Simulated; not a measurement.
Input and command of a calculation (plane waves; scalar-relativistic PAW potentials unless the input names others):

```yaml
crystal:
  lattice:
    - [3.9330666562, 0.0, 0.0]
    - [0.0, 3.3775818249, 0.0]
    - [0.0, 0.0, 43.258429832]
  atoms:
    - { symbol: sn, position: [0.12862994, 0.25, 0.4577230771] }
    - { symbol: Sn, position: [0.6288392358, 0.75, 0.3962663689] }
    - { symbol: O, position: [0.4348792062, 0.75, 0.4426637438] }
    - { symbol: O, position: [0.9338461926, 0.25, 0.4113660983] }
    - { symbol: Sn, position: [0.62862994, 0.25, 0.6037337274] }
    - { symbol: Sn, position: [0.1284432165, 0.75, 0.5422769158] }
    - { symbol: O, position: [0.9336408305, 0.75, 0.5886337841] }
    - { symbol: O, position: [0.4346825412, 0.25, 0.5573362848] }
  periodic: [true, true, false]
basis:
  ecutwfc: 420
kpoints:
  mp_grid: { grid: [6, 8, 1] }
hamiltonian:
  xc: pbe
  dispersion: d3bj
scf:
  occupations: { method: gaussian, width: 0.02 }
  max_iter: 50
output:
  forces: true
  eigenvalues: true
  stress: true
```

```bash
dft run input.yaml --threads 2 --pin off --max-ram 5120MiB --backend cpu --events-out ev --progress --plain --runs-dir out
```

Problem. What is wrong with this input?

Solution. The program refuses it, because of an unknown element (crystal.atoms[0].symbol: "Sn" → "sn"). With the sound run's settings it is accepted.

Abridged log:
```
Error: YAML parse error: error: line 7 column 17: `sn` is not an element symbol (H … Og, case-exact)
 --> <input>:7:17
  |
5 |     - [0.0, 0.0, 43.258429832]
6 |   atoms:
7 |     - { symbol: sn, position: [0.12862994, 0.25, 0.4577230771] }
  |                 ^ `sn` is not an element symbol (H … Og, case-exact)
8 |     - { symbol: Sn, position: [0.6288392358, 0.75, 0.3962663689] }
9 |     - { symbol: O, position: [0.4348792062, 0.75, 0.4426637438] }
  |
```